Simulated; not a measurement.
Ce2O2S-type Gd₂SeO₂

Computed with an electronic-structure code (plane waves, PAW, 420 eV cutoff): HSE06, scalar-relativistic, collinear spin, 6×6×4 k-mesh, Gaussian smearing of 0.05 eV; PAW files: the program's generated set soft_2.

```cif
data_structure
_symmetry_space_group_name_H-M 'P 1'
_symmetry_Int_Tables_number 1
_cell_length_a 3.8888
_cell_length_b 3.8888
_cell_length_c 6.8798
_cell_angle_alpha 90.000
_cell_angle_beta 90.000
_cell_angle_gamma 120.000
_cell_volume 90.10
loop_
_atom_site_label
_atom_site_type_symbol
_atom_site_fract_x
_atom_site_fract_y
_atom_site_fract_z
_atom_site_occupancy
Gd1 Gd 0.33333 0.66667 0.28964 1
Gd2 Gd 0.66667 0.33333 0.71036 1
O1 O 0.33333 0.66667 0.62570 1
O2 O 0.66667 0.33333 0.37430 1
Se1 Se 0.00000 0.00000 0.00000 1
```

The start was a prototype's sites filled with these elements; the Crystallography Open Database holds the compound in this structure.

Magnetic state: ferromagnetic, site spin moments Gd 6.88 μB.

Task: Which orbitals make up the states within about 0.6 eV of each band edge?

Result: Valence edge: Se 4p 81 %, Gd 5d 9 %. Conduction edge: Gd 5d 82 %, O 2p 10 %. Shares are among the projected shells; the gap is 2.89 eV.

Density of states (tetrahedra, averaged over 0.3 eV; states/eV per cell of 5 atoms; energy in eV from the Fermi level; projections on Löwdin-orthogonalised atomic orbitals, summed over sites):

```
    E  total  O 2p  Se 4p  Gd 5d up  Gd 5d down  Gd 4f down
-6.70    0.3   0.2    0.0       0.0         0.0         0.0
-6.40    4.6   2.7    0.4       0.5         0.4         0.0
-6.10    2.6   1.7    0.1       0.3         0.2         0.0
-5.80    7.4   5.1    0.3       0.7         0.7         0.0
-5.50    8.0   5.7    0.4       0.6         0.8         0.0
-5.20    4.9   3.2    0.5       0.4         0.3         0.0
-4.90    4.8   3.1    0.7       0.3         0.3         0.0
-4.60    3.6   2.6    0.3       0.2         0.2         0.0
-4.30    2.8   2.0    0.4       0.2         0.1         0.0
-4.00    2.3   1.4    0.5       0.1         0.1         0.0
-3.70    2.9   0.9    1.4       0.1         0.2         0.0
-3.40    4.9   1.2    2.9       0.2         0.2         0.1
-3.10    3.6   0.8    2.2       0.2         0.1         0.0
-2.80    3.1   0.5    2.2       0.2         0.2         0.0
-2.50    2.1   0.2    1.6       0.1         0.1         0.0
-2.20    1.2   0.1    0.9       0.1         0.1         0.0
-1.90    0.8   0.1    0.7       0.0         0.0         0.0
-1.60    0.2   0.0    0.1       0.0         0.0         0.0
-1.30    0.0   0.0    0.0       0.0         0.0         0.0
-1.00    0.0   0.0    0.0       0.0         0.0         0.0
-0.70    0.0   0.0    0.0       0.0         0.0         0.0
-0.40    0.0   0.0    0.0       0.0         0.0         0.0
-0.10    0.0   0.0    0.0       0.0         0.0         0.0
 0.20    0.0   0.0    0.0       0.0         0.0         0.0
 0.50    0.0   0.0    0.0       0.0         0.0         0.0
 0.80    0.0   0.0    0.0       0.0         0.0         0.0
 1.10    0.0   0.0    0.0       0.0         0.0         0.0
 1.40    0.0   0.0    0.0       0.0         0.0         0.0
 1.70    0.1   0.0    0.0       0.1         0.0         0.0
 2.00    0.6   0.1    0.0       0.4         0.1         0.0
 2.30    2.3   0.3    0.0       0.9         0.7         0.2
 2.60    3.0   0.3    0.0       1.0         0.9         0.3
 2.90    0.8   0.0    0.0       0.2         0.3         0.1
 3.20    2.1   0.1    0.1       1.0         0.4         0.3
 3.50    3.2   0.1    0.1       1.3         0.6         0.7
 3.80    4.5   0.1    0.1       1.8         0.7         1.3
 4.10   10.1   0.1    0.1       1.9         1.1         6.1
```

Formal charges Gd³⁺, O²⁻, Se²⁻ leave Gd³⁺ with an open 4f⁷ shell. A part-filled shell gives a gap only if something splits it: here on each such atom exchange fills one spin channel and leaves the other empty, so the half-filled shell acts almost as a closed one, and the gap is 2.89 eV.

Crossing the gap moves an electron from the anion's filled p shell to the metal's empty orbitals, as in ionic insulators.

Hund's first rule gives Gd³⁺ with 7 f electrons 7 unpaired spins, a spin moment of 7 μB; the run has 6.88 μB on Gd (atomic spheres) and 7.06 f electrons on orthogonalised orbitals. The moment is close to the ion's, so in this run the shell is localised and nearly fully polarised.

Under the hybrid only the volume was relaxed: the cell's shape and the atoms' positions come from a cheaper relaxation on a coarse mesh. No spin–orbit coupling, a notable omission for heavy elements. The run wasn't fully tested for a lower electronic state. Site moments are of spin, integrated over atomic spheres. No antiparallel order was tried.

Cost: the HSE06 single point behind this (5 atoms in its input) took 14 min on 4 threads of Arm Neoverse V2, with a peak memory of 3.3 GiB. Command: `dft run input.yaml --threads 4 --pin off --max-ram 8192MiB --backend cpu --events-out ev --progress --plain --runs-dir out`. The host was shared, so the time is rough. The program was a development build.
